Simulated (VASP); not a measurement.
# MnF2 (R-3m) in VASP: notebook, part 2 of 2

VASP 6.6.1. The steps go on from the part before.

## Step 3: Single point, PBE+U, collinear spin, antiferromagnetic start

Contents of INCAR:

```
SYSTEM = MnF2
PREC = Accurate
ENCUT = 520
EDIFF = 1E-7
ISMEAR = 0
SIGMA = 0.05
LREAL = .False.
LASPH = .True.
NELM = 100
ALGO = Fast
ISIF = 2
LWAVE = .False.
LCHARG = .False.
ISPIN = 2
MAGMOM = 4 -4 0 0 0 0
LORBIT = 11
LMAXMIX = 4
LDAU = .True.
LDAUTYPE = 2
LDAUL = 2 -1
LDAUU = 4 0
LDAUJ = 0 0
LDAUPRINT = 1
GGA = PE
```

Contents of KPOINTS:

```
Automatic mesh
0
Gamma
  4 6 7
  0 0 0
```

Contents of POSCAR:

```
MnF2
1.0
    0.0000000000      1.8322941800      9.5950685000
   -3.1736266000      0.0000000000      0.0000000000
    0.0000000000     -1.8322941800      4.7975342500
Mn F
2 4
Direct
    0.0000000000      0.0000000000      0.0000000000
    0.5000000000      0.5000000000      0.0000000000
    0.2520000000      0.0000000000      0.2520000000
    0.7520000000      0.5000000000      0.2520000000
    0.7480000000      0.0000000000      0.7480000000
    0.2480000000      0.5000000000      0.7480000000
```

Potentials or basis: VASP PAW PBE potentials, release 64 (Mn_pv, F).

Command:

```
$ cat potpaw_PBE.64/Mn_pv/POTCAR potpaw_PBE.64/F/POTCAR > POTCAR
$ mpirun -np 1 vasp_std > vasp.out
```

OUTCAR:

```text
SYSTEM = MnF2
   PREC = Accurate
   ENCUT = 520
   EDIFF = 1E-7
   ISMEAR = 0
   LREAL = .False.
   LASPH = .True.
   NELM = 100
   ISIF = 2
   ISPIN = 2
   LORBIT = 11
   GGA = PE

 ion  position               nearest neighbor table
   1  0.000  0.000  0.000-   4 2.17   6 2.17   4 2.17   6 2.17   5 2.17   3 2.17   2 3.17   2 3.17
                             2 3.17   2 3.17
   2  0.500  0.500  0.000-   3 2.17   5 2.17   3 2.17   5 2.17   6 2.17   4 2.17   1 3.17   1 3.17
                             1 3.17   1 3.17
   3  0.252  0.000  0.252-   2 2.17   2 2.17   1 2.17
   4  0.752  0.500  0.252-   1 2.17   1 2.17   2 2.17
   5  0.748  0.000  0.748-   2 2.17   2 2.17   1 2.17
   6  0.248  0.500  0.748-   1 2.17   1 2.17   2 2.17

  LATTYP: Found a simple monoclinic cell.
 ALAT       =     5.1355269293
 B/A-ratio  =     0.6179748726
 C/A-ratio  =     1.0703638820
 COS(beta)  =    -0.3567879607

  Lattice vectors:

 A1 = (   0.0000000000,  -1.8322941800,   4.7975342500)
 A2 = (   3.1736266000,   0.0000000000,   0.0000000000)
 A3 = (   0.0000000000,   5.4968825400,   0.0000000000)

Analysis of symmetry for initial positions (statically):
=====================================================================
 Subroutine PRICEL returns following result:

  LATTYP: Found a trigonal (rhomboedric) cell.
 ALAT       =     5.1355269272
 COS(alpha) =     0.8090535270
[... 12 lines left out ...]
 Subroutine GETGRP returns: Found  4 space group operations
 (whereof  4 operations were pure point group operations)
 out of a pool of  4 trial point group operations.

The static configuration has the point symmetry C_2h.

Analysis of symmetry for dynamics (positions and initial velocities):
=====================================================================
 Subroutine PRICEL returns following result:

  LATTYP: Found a trigonal (rhomboedric) cell.
 ALAT       =     5.1355269272
 COS(alpha) =     0.8090535270
[... 12 lines left out ...]
 Subroutine GETGRP returns: Found  4 space group operations
 (whereof  4 operations were pure point group operations)
 out of a pool of  4 trial point group operations.

The dynamic configuration has the point symmetry C_2h.

Analysis of structural, dynamic, and magnetic symmetry:
=====================================================================
 Subroutine PRICEL returns following result:

  LATTYP: Found a trigonal (rhomboedric) cell.
 ALAT       =     5.1355269272
 COS(alpha) =     0.8090535270
[... 12 lines left out ...]
 Subroutine GETGRP returns: Found  4 space group operations
 (whereof  4 operations were pure point group operations)
 out of a pool of  4 trial point group operations.

The overall configuration has the point symmetry C_2h.

 Subroutine INISYM returns: Found  4 space group operations
 (whereof  4 operations are pure point group operations),
 and found     2 'primitive' translations

[... 174 lines left out ...]

atom =   2  type =  1  l = 2

 onsite density matrix

spin component  1

  0.0325  0.0000  0.0000  0.0222  0.0000
  0.0000  0.0395 -0.0003 -0.0000  0.0223
  0.0000 -0.0003  0.0125  0.0000 -0.0003
  0.0222 -0.0000  0.0000  0.0405  0.0000
  0.0000  0.0223 -0.0003  0.0000  0.0327

spin component  2

  0.9573  0.0000 -0.0000  0.0176  0.0000
  0.0000  0.9675  0.0005  0.0000  0.0172
 -0.0000  0.0005  0.9476  0.0000 -0.0004
  0.0176  0.0000  0.0000  0.9670  0.0000
  0.0000  0.0172 -0.0004  0.0000  0.9577

 occupancies and eigenvectors

  o =  0.0125  v =  0.0000 -0.0167  0.9993  0.0000  0.0320  0.0000  0.0000  0.0000  0.0000  0.0000      0.0000  0.0000  0.0000  0.0000  0.0000  0.0000  0.0000  0.0000  0.0000  0.0000
  o =  0.0135  v =  0.0000 -0.6514 -0.0352  0.0000  0.7580  0.0000  0.0000  0.0000  0.0000  0.0000      0.0000  0.0000  0.0000  0.0000  0.0000  0.0000  0.0000  0.0000  0.0000  0.0000
  o =  0.0139  v = -0.7674  0.0000  0.0000  0.6411  0.0000  0.0000  0.0000  0.0000  0.0000  0.0000      0.0000  0.0000  0.0000  0.0000  0.0000  0.0000  0.0000  0.0000  0.0000  0.0000
  o =  0.0586  v =  0.0000  0.7586 -0.0082  0.0000  0.6515  0.0000  0.0000  0.0000  0.0000  0.0000      0.0000  0.0000  0.0000  0.0000  0.0000  0.0000  0.0000  0.0000  0.0000  0.0000
  o =  0.0590  v = -0.6411  0.0000 -0.0000 -0.7674 -0.0000  0.0000  0.0000  0.0000  0.0000  0.0000      0.0000  0.0000  0.0000  0.0000  0.0000  0.0000  0.0000  0.0000  0.0000  0.0000
  o =  0.9439  v =  0.0000  0.0000  0.0000  0.0000  0.0000 -0.7955  0.0000 -0.0000  0.6060  0.0000      0.0000  0.0000  0.0000  0.0000  0.0000  0.0000  0.0000  0.0000  0.0000  0.0000
  o =  0.9447  v =  0.0000  0.0000  0.0000  0.0000  0.0000  0.0000  0.5898 -0.2069 -0.0000 -0.7806      0.0000  0.0000  0.0000  0.0000  0.0000  0.0000  0.0000  0.0000  0.0000  0.0000
  o =  0.9478  v =  0.0000  0.0000  0.0000  0.0000  0.0000  0.0000 -0.1209 -0.9783 -0.0000  0.1680      0.0000  0.0000  0.0000  0.0000  0.0000  0.0000  0.0000  0.0000  0.0000  0.0000
  o =  0.9804  v =  0.0000  0.0000  0.0000  0.0000  0.0000 -0.6060  0.0000  0.0000 -0.7955 -0.0000      0.0000  0.0000  0.0000  0.0000  0.0000  0.0000  0.0000  0.0000  0.0000  0.0000
  o =  0.9805  v =  0.0000  0.0000  0.0000  0.0000  0.0000  0.0000  0.7985  0.0047 -0.0000  0.6020      0.0000  0.0000  0.0000  0.0000  0.0000  0.0000  0.0000  0.0000  0.0000  0.0000

 number of electron      53.9999976 magnetization       0.0000000

 Free energy of the ion-electron system (eV)
  ---------------------------------------------------
  ext. energy  EPLUGINS =         0.00000000
  ---------------------------------------------------
  free energy    TOTEN  =       -36.91165960 eV

  energy without entropy =      -36.91165960  energy(sigma->0) =      -36.91165960

 E-fermi :   0.6374     XC(G=0):  -9.4014

 val. band max:        0.2912875895   @ k =   0.5000   0.0000   0.4286
 cond. band min:       4.0089593990   @ k =   0.0000   0.0000   0.0000
 fundamental gap:      3.7176718094
 Fermi energy:         0.6373984763

 spin component 1

 k-point     1 :       0.0000    0.0000    0.0000
  band No.  band energies     occupation
      1     -47.8874      1.00000
      2     -47.8678      1.00000
      3     -47.8411      1.00000
      4     -42.8566      1.00000
      5     -42.8338      1.00000
      6     -42.7975      1.00000
[... 1673 lines left out ...]
     31       6.7022      0.00000
     32       7.1220      0.00000

 [... further k-points ...]
[... 5 lines left out ...]
  --------------------------------------------------------------------------------------
  -------------------------------------------------------------------------------------
  Total        2.1577163      1.8782414     -3.6925250      0.0000000     -0.0727762      0.0000000
  in kB       41.3061340     35.9560201    -70.6876688      0.0000000     -1.3931874      0.0000000
  external PRESSURE =       2.1914951 kB  Pullay stress =       0.0000000 kB

 VOLUME and BASIS-vectors are now :
 -----------------------------------------------------------------------------
  energy-cutoff  :      520.00
  volume of cell :       83.69
      direct lattice vectors                 reciprocal lattice vectors
     0.000000000  1.832294180  9.595068500     0.000000000  0.181921297  0.069480136
    -3.173626600  0.000000000  0.000000000    -0.315096930  0.000000000  0.000000000
     0.000000000 -1.832294180  4.797534250     0.000000000 -0.363842594  0.069480136

 POSITION                                       TOTAL-FORCE (eV/Angst)
 -----------------------------------------------------------------------------------
      0.00000      0.00000      0.00000        -0.000000     -0.000000     -0.000000
     -1.58681      0.91615      4.79753         0.000000     -0.000000     -0.000000
      0.00000      0.00000      3.62694        -0.000000      0.015457      0.868609
     -1.58681      0.91615      8.42447        -0.000000      0.015457      0.868609
      0.00000      0.00000     10.76567        -0.000000     -0.015457     -0.868609
     -1.58681     -0.91615      5.96813         0.000000     -0.015457     -0.868609
 -----------------------------------------------------------------------------------
    total drift:                                0.000000      0.000000      0.000000

  FREE ENERGIE OF THE ION-ELECTRON SYSTEM (eV)
  ---------------------------------------------------
  free  energy   TOTEN  =       -36.9116595977 eV

  energy  without entropy=      -36.9116595977  energy(sigma->0) =      -36.91165960

 total charge

# of ion       s       p       d       tot
------------------------------------------
    1        0.167   6.141   4.937  11.245
    2        0.167   6.141   4.937  11.245
    3        1.738   4.341   0.000   6.078
    4        1.738   4.341   0.000   6.078
    5        1.738   4.341   0.000   6.078
    6        1.738   4.341   0.000   6.078
--------------------------------------------------
tot          7.285  29.645   9.874  46.804

 magnetization (x)

# of ion       s       p       d       tot
------------------------------------------
    1        0.022   0.020   4.630   4.672
    2       -0.022  -0.020  -4.630  -4.672
    3       -0.002  -0.020   0.000  -0.022
    4        0.002   0.020   0.000   0.022
    5       -0.002  -0.020   0.000  -0.022
    6        0.002   0.020   0.000   0.022
--------------------------------------------------
tot          0.000   0.000   0.000   0.000
```

Wall time 6.4 min (1 thread of AMD EPYC 9R45 (Zen 5), shared host); peak memory 0.42 GiB.

Results:

```
Free energy                                           : -36.9117 eV
Pressure                                              : 0.2 GPa
Largest force                                         : 0.869 eV/Å
Band gap on the k mesh                                : 3.72 eV
Net moment                                            : 0.00 μB per cell
Site moments                                          : Mn +4.67, -4.67; F -0.02, +0.02 μB
Valence electrons inside the program's atomic spheres : Mn 11.24; F 6.08
```

Forces on the atoms (eV/Å):
```
Mn   0.000  0.000  0.000
Mn   0.000  0.000  0.000
F    0.000  0.015  0.869
F    0.000  0.015  0.869
F    0.000 -0.015 -0.869
F    0.000 -0.015 -0.869
```

Stress tensor (GPa, compression positive):
```
 4.13  0.00  0.00
 0.00  3.60 -0.14
 0.00 -0.14 -7.07
```

Levels at points of the mesh, in eV from the valence-band top:
Spin up:
```tsv
k point	band 25	band 26	band 27	band 28	band 29	band 30
(0.00, 0.00, 0.00)	-1.42	-0.06	-0.01	3.72	5.39	6.15
(0.50, 0.00, 0.00)	-1.31	-0.17	-0.02	5.37	5.42	5.92
(0.00, 0.50, 0.00)	-1.31	-0.26	-0.15	5.56	5.87	6.35
(0.50, 0.50, 0.00)	-1.47	-0.36	-0.11	5.63	5.91	6.47
```
Spin down:
| k point | band 23 | band 24 | band 25 | band 26 | band 27 | band 28 | band 29 | band 30 | band 31 | band 32 |
| --- | --- | --- | --- | --- | --- | --- | --- | --- | --- | --- |
| (0.00, 0.00, 0.00) | -1.93 | -1.65 | -1.42 | -0.06 | -0.01 | 3.72 | 5.39 | 6.15 | 6.18 | 6.67 |
| (0.50, 0.00, 0.00) | -1.86 | -1.57 | -1.31 | -0.17 | -0.02 | 5.37 | 5.42 | 5.92 | 6.16 | 6.25 |
| (0.00, 0.50, 0.00) | -1.68 | -1.58 | -1.31 | -0.26 | -0.15 | 5.56 | 5.87 | 6.35 | 6.74 | 6.76 |
| (0.50, 0.50, 0.00) | -1.65 | -1.56 | -1.47 | -0.36 | -0.11 | 5.63 | 5.91 | 6.47 | 6.60 | 6.85 |

Eigenvalues of the final occupation matrices:
```
    site  spin  trace               eigenvalues
site 1 d     1   4.80  0.94 0.94 0.95 0.98 0.98
site 1 d     2   0.16  0.01 0.01 0.01 0.06 0.06
site 2 d     1   0.16  0.01 0.01 0.01 0.06 0.06
site 2 d     2   4.80  0.94 0.94 0.95 0.98 0.98
```

Caveat: an odd mesh through Γ misses points on the zone boundary, where band edges often lie.

## Step 4: Single point, PBE+U, collinear spin, random start

Contents of INCAR:

```
SYSTEM = MnF2
  PREC = Accurate
  ENCUT = 520
  EDIFF = 1E-6
  ISMEAR = 0
  SIGMA = 0.05
  LREAL = .FALSE.
  LASPH = .TRUE.
  NELM = 120
  ALGO = Normal
  ISIF = 2
  LWAVE = .FALSE.
  LCHARG = .FALSE.
  ISPIN = 2
  MAGMOM = -2.18 0 0
  LORBIT = 11
  LMAXMIX = 4
  LDAU = .TRUE.
  LDAUTYPE = 2
  LDAUL = 2 -1
  LDAUU = 4 0
  LDAUJ = 0 0
  LDAUPRINT = 1
  GGA = PE
```

Contents of KPOINTS:

```
regular mesh
0
G
  7 7 7
  0 0 0
```

Contents of POSCAR:

```
MnF2
1.0
    1.5868133000      0.9161470900      4.7975342500
   -1.5868133000      0.9161470900      4.7975342500
    0.0000000000     -1.8322941800      4.7975342500
Mn F
1 2
Direct
    0.0000000000      0.0000000000      0.0000000000
    0.2520000000      0.2520000000      0.2520000000
    0.7480000000      0.7480000000      0.7480000000
```

Command:

```
$ cat potpaw_PBE.64/Mn_pv/POTCAR potpaw_PBE.64/F/POTCAR > POTCAR
$ mpirun -np 1 vasp_std > vasp.out
```

Wall time 84 s (1 thread of AMD EPYC 9R45 (Zen 5), shared host); peak memory 0.26 GiB.

Results (log left out):

* Free energy: -18.4460 eV
* Pressure: 0.4 GPa
* Largest force: 0.897 eV/Å
* Band gap on the k mesh: 3.22 eV, indirect (least direct gap 3.25 eV)
* Net moment: -5.00 μB per cell
* Site moments: Mn -4.67; F -0.07 μB
* Valence electrons inside the program's atomic spheres: Mn 11.25; F 6.08

Forces in eV/Å, atoms in the order of the input:
```
Mn   0.000  0.000  0.000
F    0.000  0.000  0.897
F    0.000  0.000 -0.897
```

Stress tensor (GPa, compression positive):
```
 4.20  0.00  0.00
 0.00  4.20  0.00
 0.00  0.00 -7.34
```

Levels at points of the mesh, in eV from the valence-band top:
Spin up:
```csv
k point,band 9,band 10,band 11,band 12,band 13,band 14
"(0.00, 0.00, 0.00)",-2.33,-2.33,-2.00,4.19,5.74,5.74
```
Spin down:
| k point | band 14 | band 15 | band 16 | band 17 | band 18 |
| --- | --- | --- | --- | --- | --- |
| (0.00, 0.00, 0.00) | -1.36 | -0.03 | -0.03 | 3.22 | 8.57 |

Eigenvalues of the final occupation matrices:
| site | spin | trace | eigenvalues |
| --- | --- | --- | --- |
| site 1 d | 1 | 0.16 | 0.01 0.01 0.01 0.06 0.06 |
| site 1 d | 2 | 4.80 | 0.95 0.95 0.95 0.98 0.98 |

Caveat: an odd mesh through Γ misses points on the zone boundary, where band edges often lie; a cell with one magnetic atom can't hold antiferromagnetic order, which such compounds often take.

## Step 5: Single point, PBE+U, non-collinear spin, random start

Contents of INCAR:

```
PREC = Accurate
ENCUT = 520
EDIFF = 1E-6
ISMEAR = 0
SIGMA = 0.05
LREAL = False
LASPH = True
NELM = 120
ALGO = Normal
ISIF = 2
LWAVE = False
LCHARG = False
LNONCOLLINEAR = True
MAGMOM = 1.439 -1.784 0.188 0 0 0 0 0 0
LORBIT = 11
LMAXMIX = 4
LDAU = True
LDAUTYPE = 2
LDAUL = 2 -1
LDAUU = 4 0
LDAUJ = 0 0
LDAUPRINT = 1
GGA = PE
```

Contents of KPOINTS:

```
Automatic mesh
0
Gamma
  7 7 7
```

POSCAR is that of step 4.

Command:

```
$ cat potpaw_PBE.64/Mn_pv/POTCAR potpaw_PBE.64/F/POTCAR > POTCAR
$ mpirun -np 1 vasp_ncl > vasp.out
```

Wall time 18 min (1 thread of AMD EPYC 9R45 (Zen 5), shared host); peak memory 0.69 GiB.

The run converged. Its results:

- Free energy: -18.4465 eV
- Pressure: 0.4 GPa
- Largest force: 0.897 eV/Å
- Band gap on the k mesh: 3.22 eV, indirect (least direct gap 3.25 eV)
- Net moment: 5.00 μB per cell
- Valence electrons inside the program's atomic spheres: Mn 11.25; F 6.08

Forces in eV/Å, atoms in the order of the input:
```
Mn   0.000  0.000  0.000
F    0.000  0.000  0.897
F    0.000  0.000 -0.897
```

Stress tensor (GPa, compression positive):
```
 4.21  0.00  0.00
 0.00  4.21  0.00
 0.00  0.00 -7.32
```

Levels at points of the mesh, in eV from the valence-band top:
```
           k point  band 23  band 24  band 25  band 26  band 27  band 28  band 29  band 30  band 31  band 32
(0.00, 0.00, 0.00)    -2.13    -2.00    -1.36    -0.03    -0.03     3.22     4.19     5.74     5.74     5.88
```

Moments on the atoms (μB; x, y, z):
```
Mn   2.92 -3.62  0.38
F    0.04 -0.05  0.01
F    0.04 -0.05  0.01
```

Caveat: an odd mesh through Γ misses points on the zone boundary, where band edges often lie; a cell with one magnetic atom can't hold antiferromagnetic order, which such compounds often take.

## Step 6: Single point, LDA+U, collinear spin, antiferromagnetic start

Contents of INCAR:

```
SYSTEM = MnF2
  PREC = Accurate
  ENCUT = 520
  EDIFF = 1E-6
  ISMEAR = 0
  SIGMA = 0.05
  LREAL = .FALSE.
  LASPH = .TRUE.
  NELM = 150
  ALGO = Normal
  ISIF = 2
  LWAVE = .FALSE.
  LCHARG = .TRUE.
  ISPIN = 2
  MAGMOM = 4 -4 0 0 0 0
  LORBIT = 11
  LMAXMIX = 4
  LDAU = .TRUE.
  LDAUTYPE = 2
  LDAUL = 2 -1
  LDAUU = 7 0
  LDAUJ = 0 0
  LDAUPRINT = 1
  GGA = CA
  LELF = .TRUE.
  LVHAR = .TRUE.
```

Contents of KPOINTS:

```
Automatic mesh
0
G
  7 7 4
  0 0 0
```

Contents of POSCAR:

```
MnF2
1.0
    1.5868133000      0.9161470900      4.7975342500
   -1.5868133000      0.9161470900      4.7975342500
    0.0000000000     -3.6645883600      9.5950685000
Mn F
2 4
Direct
    0.0000000000      0.0000000000      0.0000000000
    0.0000000000      0.0000000000      0.5000000000
    0.2520000000      0.2520000000      0.1260000000
    0.2520000000      0.2520000000      0.6260000000
    0.7480000000      0.7480000000      0.3740000000
    0.7480000000      0.7480000000      0.8740000000
```

Potentials or basis: VASP PAW LDA potentials, release 64 (Mn_pv, F).

Command:

```
$ cat potpaw_LDA.64/Mn_pv/POTCAR potpaw_LDA.64/F/POTCAR > POTCAR
$ mpirun -np 1 vasp_std > vasp.out
```

Wall time 9.7 min (1 thread of Intel Xeon 6975P-C (Granite Rapids), shared host); peak memory 0.42 GiB.

The run converged. Its results:

```yaml
Free_energy: -37.9478 eV
Pressure: -7.1 GPa
Largest_force: 1.318 eV/Å
Band_gap_on_the_k_mesh: 4.05 eV
Net_moment: 0.00 μB per cell
Site_moments: Mn +4.71, -4.71; F +0.02, -0.02 μB
Valence_electrons_inside_the_program's_atomic_spheres: Mn 11.27; F 6.05
```

Forces on the atoms (eV/Å):
```
Mn   0.000  0.000  0.000
Mn   0.000  0.000  0.000
F    0.000  0.010  1.318
F    0.000  0.010  1.318
F    0.000 -0.010 -1.318
F    0.000 -0.010 -1.318
```

Stress tensor (GPa, compression positive):
```
 -3.61   0.00   0.00
  0.00  -3.91  -0.09
  0.00  -0.09 -13.85
```

Levels at points of the mesh, in eV from the valence-band top:
Spin up:
```csv
k point,band 25,band 26,band 27,band 28,band 29,band 30
"(0.00, 0.00, 0.00)",-1.38,-0.18,-0.08,4.05,6.81,7.61
"(0.00, 0.00, 0.50)",-1.36,-0.34,-0.07,5.77,6.17,6.74
```
Spin down:
```csv
k point,band 25,band 26,band 27,band 28,band 29,band 30
"(0.00, 0.00, 0.00)",-1.38,-0.18,-0.08,4.05,6.81,7.61
"(0.00, 0.00, 0.50)",-1.36,-0.34,-0.07,5.77,6.17,6.74
```

Eigenvalues of the final occupation matrices:
```csv
site,spin,trace,eigenvalues
site 1 d,1,4.82,0.95 0.95 0.95 0.99 0.99
site 1 d,2,0.14,0.01 0.01 0.01 0.05 0.05
site 2 d,1,0.14,0.01 0.01 0.01 0.05 0.05
site 2 d,2,4.82,0.95 0.95 0.95 0.99 0.99
```

Caveat: an odd mesh through Γ misses points on the zone boundary, where band edges often lie; forces of over 1 eV/Å show positions far from the minimum, so gaps and moduli don't describe the material at rest. The state reached can hang on the start; a lower one may exist.

## Step 7: Summary

```csv
level,potentials or basis,spin,U,k mesh,further INCAR settings,supercell matrix,gap on the mesh (eV),pressure (GPa),moment (μB),largest force (eV/Å)
PBE+U,"VASP PAW PBE potentials, release 64 (Mn_pv, F)","collinear, ferromagnetic start",Mn d U = 4 eV,7 × 7 × 7,ALGO = Normal; EDIFF = 1e-07,-,3.22,0.4,5.00,0.90
PBE+U,"VASP PAW PBE potentials, release 64 (Mn_pv, F)","collinear, antiferromagnetic start",Mn d U = 4 eV,4 × 6 × 7,ALGO = Fast; EDIFF = 1e-07,"[1, 1, 0, -1, 1, 0, 0, 0, 1]",3.72,0.2,0.00,0.87
PBE+U,"VASP PAW PBE potentials, release 64 (Mn_pv, F)","collinear, random start",Mn d U = 4 eV,7 × 7 × 7,ALGO = Normal; EDIFF = 1e-06,-,3.22,0.4,5.00,0.90
PBE+U,"VASP PAW PBE potentials, release 64 (Mn_pv, F)","non-collinear, random start",Mn d U = 4 eV,7 × 7 × 7,ALGO = Normal; EDIFF = 1e-06,-,3.22,0.4,5.00,0.90
LDA+U,"VASP PAW LDA potentials, release 64 (Mn_pv, F)","collinear, antiferromagnetic start",Mn d U = 7 eV,7 × 7 × 4,ALGO = Normal; EDIFF = 1e-06,"[1, 0, 0, 0, 1, 0, 0, 0, 2]",4.05,-7.1,0.00,1.32
```

Alike in all rows: task single point; cell as given; cutoff (eV) 520; smearing gaussian 0.05 eV.

Caveats: an odd mesh through Γ misses points on the zone boundary, where band edges often lie; a cell with one magnetic atom can't hold antiferromagnetic order, which such compounds often take (some runs); forces of over 1 eV/Å show positions far from the minimum, so gaps and moduli don't describe the material at rest (some runs).

Total energies depend on the potentials used, so only differences within one code and one set of settings carry meaning.
